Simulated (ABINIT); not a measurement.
# CeTe (Pm-3m) in ABINIT: single point with r2SCAN+U

Aim: the single point of CeTe with r2SCAN+U.

Everything below comes from runs of ABINIT 10.8.3 (patched build). Logs are shortened: lines on timing, memory, paths and dates and some standing lists are left out, and cuts for length are marked. The log counts tension as positive stress, the text compression.

## Step 1: Starting point

The structure is cubic, space group Pm-3m (No. 221). The conventional cell has a = 3.811 Å, b = 3.811 Å, c = 3.811 Å, α = 90.00°, β = 90.00°, γ = 90.00°. Ce (site symmetry m-3m) has 8 Te at 3.30 Å as nearest neighbours. Te (site symmetry m-3m) has 8 Ce at 3.30 Å as nearest neighbours.

The cell comes from a database or a generator and needn't be the stable form of this composition.

## Step 2: Single point, r2SCAN+U, collinear spin

The input, run.abi:

```
# Pseudopotentials
pp_dirpath "./"
pseudos "Ce.GGA_PBE-dft.xml, Te.GGA_PBE-dft.xml"

# Structure
acell 3*1.0 Angstrom
rprim
     3.8108502000     0.0000000000     0.0000000000
     0.0000000000     3.8108502000     0.0000000000
     0.0000000000     0.0000000000     3.8108502000
ntypat 2
znucl 58 52
natom 2
typat 1 2
xred
     0.0000000000     0.0000000000     0.0000000000
     0.5000000000     0.5000000000     0.5000000000

# Plane-wave basis
ecut 380.959407 eV
pawecutdg 28.0

# k points
kptopt 1
ngkpt 5 5 5
nshiftk 1
shiftk 0.0 0.0 0.0

# Exchange and correlation
ixc -497498
usekden 1
pawxcdev 0

# Bands and occupations
nband 22
occopt 7
tsmear 0.05 eV

# Spin
nsppol 2
spinat
     0.0000000000     0.0000000000     1.0000000000
     0.0000000000     0.0000000000     0.0000000000
spinmagntarget 0.0

# DFT+U
usepawu 1
lpawu 3 -1
upawu 7.0 0.0 eV
jpawu 0.0 0.0 eV

# SCF cycle
nstep 100
tolvrs 1.0e-7

# Output
iomode 3
prtwf 0
prtden 0
prteig 0
prtebands 0
```

Potentials or basis: unnamed-code PAW PBE default generated set, frozen core.

On the command line:

```
> abinit run.abi > log 2>&1
```

run.abo:

```text
[... set-up lines left out ...]
 ETOT  1  -87.837246252340    -8.784E+01 1.232E+00 1.440E+01 6.801E-02 6.801E-02
 ETOT  2  -88.117695448606    -2.804E-01 1.488E-01 7.132E+01 2.591E-01 3.271E-01
 ETOT  3  -88.045175999787     7.252E-02 1.140E-01 8.443E+00 2.596E-01 6.756E-02
 ETOT  4  -88.068380699658    -2.320E-02 3.240E-02 7.254E+00 1.974E-02 4.782E-02
 ETOT  5  -88.057041680787     1.134E-02 7.350E-03 2.357E+00 5.318E-03 4.904E-02
 ETOT  6  -88.053804310719     3.237E-03 4.730E-02 1.118E-01 4.713E-03 4.432E-02
 ETOT  7  -88.054088710312    -2.844E-04 3.110E-02 6.895E-02 6.355E-03 3.797E-02
 ETOT  8  -88.054343506947    -2.548E-04 1.369E-02 8.480E-02 1.195E-02 2.854E-02
 ETOT  9  -88.054222708967     1.208E-04 1.049E-02 1.502E-02 1.335E-03 2.987E-02
 ETOT 10  -88.054209875867     1.283E-05 2.057E-02 3.329E-03 4.970E-03 3.484E-02
 ETOT 11  -88.054204712804     5.163E-06 1.428E-02 9.513E-04 2.228E-03 3.707E-02
 ETOT 12  -88.054192883853     1.183E-05 9.308E-03 4.328E-04 8.027E-03 2.904E-02
 ETOT 13  -88.054197390875    -4.507E-06 5.729E-03 2.739E-03 2.129E-02 7.753E-03
 ETOT 14  -88.054201398591    -4.008E-06 2.318E-03 6.106E-04 3.970E-03 3.783E-03
 ETOT 15  -88.054200614016     7.846E-07 1.590E-03 3.775E-05 3.733E-03 8.145E-04
 ETOT 16  -88.054200925001    -3.110E-07 6.663E-04 3.334E-05 9.995E-04 1.050E-03
 ETOT 17  -88.054201035469    -1.105E-07 4.815E-04 3.899E-06 1.279E-03 2.729E-04
 ETOT 18  -88.054201061288    -2.582E-08 4.739E-04 5.349E-07 2.163E-04 3.150E-04
 ETOT 19  -88.054201060634     6.536E-10 3.462E-04 3.056E-08 2.842E-04 3.730E-05

 At SCF step   19       nres2   =  3.06E-08 < tolvrs=  1.00E-07 =>converged.

Result for kinetic energy density :

--------------------------------------------------------------------------------
 Total kinetic energy density [Ha/Bohr^3]
)     Maximum=    2.3622E+00  at reduced coord.    0.0000    0.0000    0.0000
)     Minimum=    5.3511E-05  at reduced coord.    0.5000    0.5000    0.5000
   Integrated=    2.0977E+01
 Spin up density      [Ha/Bohr^3]
)     Maximum=    1.1811E+00  at reduced coord.    0.0000    0.0000    0.0000
)     Minimum=    2.6759E-05  at reduced coord.    0.5000    0.5000    0.5000
   Integrated=    1.0489E+01
 Spin down density    [Ha/Bohr^3]
)     Maximum=    1.1811E+00  at reduced coord.    0.0000    0.0000    0.0000
)     Minimum=    2.6753E-05  at reduced coord.    0.5000    0.5000    0.5000
   Integrated=    1.0489E+01
 Magnetization (spin up - spin down) [Ha/Bohr^3]
)     Maximum=    1.2472E-06  at reduced coord.    0.9444    0.9444    0.9444
)     Minimum=   -7.7044E-07  at reduced coord.    0.4722    0.4167    0.3889
   Integrated=    3.5490E-07
 Relative magnetization (=zeta, between -1 and 1)
)     Maximum=    1.1603E-04  at reduced coord.    0.5000    0.5000    0.5000
)     Minimum=   -9.9669E-06  at reduced coord.    0.5000    0.3056    0.2222
--------------------------------------------------------------------------------

 Cartesian components of stress tensor (hartree/bohr^3)
  sigma(1 1)=  4.21253611E-05  sigma(3 2)=  0.00000000E+00
  sigma(2 2)=  4.21253611E-05  sigma(3 1)=  0.00000000E+00
  sigma(3 3)=  4.21253611E-05  sigma(2 1)=  0.00000000E+00

--- !ResultsGS
iteration_state: {dtset: 1, }
comment   : Summary of ground state results
lattice_vectors:
[... 93 lines left out ...]
 Eigenvalues (hartree) for nkpt=  10  k points, SPIN UP:
 kpt#   1, nband= 22, wtk=  0.00800, kpt=  0.0000  0.0000  0.0000 (reduced coord)
  -1.18456   -1.18456   -1.18456   -1.18439   -1.18439   -1.17663   -0.51211   -0.51211
  -0.51211   -0.26954    0.14974    0.14974    0.15218    0.15218    0.15218    0.23410
   0.24326    0.24326    0.24326    0.24522    0.24522    0.24522
      occupation numbers for kpt#   1
   1.00000    1.00000    1.00000    1.00000    1.00000    1.00000    1.00000    1.00000
   1.00000    1.00000    1.00000    1.00000    1.00000    1.00000    1.00000    0.00000
   0.00000    0.00000    0.00000    0.00000    0.00000    0.00000
 prteigrs : prtvol=0 or 1, do not print more k-points.

 Eigenvalues (hartree) for nkpt=  10  k points, SPIN DOWN:
 kpt#   1, nband= 22, wtk=  0.00800, kpt=  0.0000  0.0000  0.0000 (reduced coord)
  -1.18456   -1.18456   -1.18456   -1.18439   -1.18439   -1.17663   -0.51211   -0.51211
  -0.51211   -0.26954    0.14974    0.14974    0.15218    0.15218    0.15218    0.23411
   0.24326    0.24326    0.24326    0.24522    0.24522    0.24522
      occupation numbers for kpt#   1
   1.00000    1.00000    1.00000    1.00000    1.00000    1.00000    1.00000    1.00000
   1.00000    1.00000    1.00000    1.00000    1.00000    1.00000    1.00000    0.00000
   0.00000    0.00000    0.00000    0.00000    0.00000    0.00000
 prteigrs : prtvol=0 or 1, do not print more k-points.

--- !EnergyTerms
iteration_state     : {dtset: 1, }
comment             : Components of total free energy in Hartree
kinetic             :  2.09774288088352E+01
hartree             :  3.08011642100850E+01
xc                  : -1.26524917667373E+01
Ewald energy        : -1.00178419804759E+02
psp_core            :  8.75293355576733E+00
local_psp           : -5.90562961320417E+01
PAW spherical_terms :  2.33018300548428E+01
internal            : -8.80538510740074E+01
'-kT*entropy'       : -3.33216272994460E-04
total_energy        : -8.80541842902804E+01
total_energy_eV     : -2.39607641929761E+03
...

--- !EnergyTermsDC
iteration_state     : {dtset: 1, }
comment             : '"Double-counting" decomposition of free energy'
band_energy         : -1.69073988037327E+01
Ewald energy        : -1.00178419804759E+02
psp_core            :  8.75293355576733E+00
xc_dc               : -2.94651296861013E+01
PAW spherical_terms :  4.97441468944645E+01
internal            : -8.80538678443609E+01
'-kT*entropy'       : -3.33216272994460E-04
total_energy_dc     : -8.80542010606339E+01
total_energy_dc_eV  : -2.39607687564218E+03
...

--- !EnergyTermsWithPAWCore
iteration_state     : {dtset: 1, }
comment             : 'Components of total free energy, including PAW core contributions'
Total energy        : -1.50312511923658E+04
Total energy DC     : -1.50312512091361E+04
Total energy (eV)   : -4.09021181955827E+05
Total energy DC (eV): -4.09021182412172E+05
...

 Cartesian components of stress tensor (hartree/bohr^3)
  sigma(1 1)=  4.21253611E-05  sigma(3 2)=  0.00000000E+00
  sigma(2 2)=  4.21253611E-05  sigma(3 1)=  0.00000000E+00
  sigma(3 3)=  4.21253611E-05  sigma(2 1)=  0.00000000E+00

-Cartesian components of stress tensor (GPa)         [Pressure= -1.2394E+00 GPa]
- sigma(1 1)=  1.23937091E+00  sigma(3 2)=  0.00000000E+00
- sigma(2 2)=  1.23937091E+00  sigma(3 1)=  0.00000000E+00
- sigma(3 3)=  1.23937091E+00  sigma(2 1)=  0.00000000E+00

== END DATASET(S) ==============================================================
================================================================================

 -outvars: echo values of variables after computation  --------
            acell      1.8897261259E+00  1.8897261259E+00  1.8897261259E+00 Bohr
           etotal     -8.8054201061E+01
            fcart     -0.0000000000E+00 -0.0000000000E+00 -0.0000000000E+00
                      -0.0000000000E+00 -0.0000000000E+00 -0.0000000000E+00
            rprim      3.8108502000E+00  0.0000000000E+00  0.0000000000E+00
                       0.0000000000E+00  3.8108502000E+00  0.0000000000E+00
                       0.0000000000E+00  0.0000000000E+00  3.8108502000E+00
           strten      4.2125361058E-05  4.2125361058E-05  4.2125361058E-05
                       0.0000000000E+00  0.0000000000E+00  0.0000000000E+00
           xangst      0.0000000000E+00  0.0000000000E+00  0.0000000000E+00
                       1.9054251000E+00  1.9054251000E+00  1.9054251000E+00
             xred      0.0000000000E+00  0.0000000000E+00  0.0000000000E+00
                       5.0000000000E-01  5.0000000000E-01  5.0000000000E-01
 Calculation completed.
```

It took 5.3 min on 1 thread of Arm Neoverse V1, shared host; peak memory 0.41 GiB.

Results:

```yaml
Free_energy: -2396.0769 eV
Pressure: -1.2 GPa
Net_moment: 0.00 μB per cell
Valence_electrons_inside_the_program's_atomic_spheres: Ce 9.21; Te 14.23
```

Eigenvalues of the final occupation matrices:
```
  site  spin  trace                         eigenvalues
atom 1     1   0.25  0.00 0.00 0.00 0.04 0.07 0.07 0.07
atom 1     2   0.25  0.00 0.00 0.00 0.04 0.07 0.07 0.07
```

Caveat: the magnetic or orbital state may not be the lowest; totals of a meta-GGA on PAW files have another zero than those of a GGA; the PAW data sets were made with another functional, which shifts forces and pressure a little; spin-orbit coupling is left out, which moves the levels of the heavy elements; the total moment is fixed, so each spin has its own Fermi level.
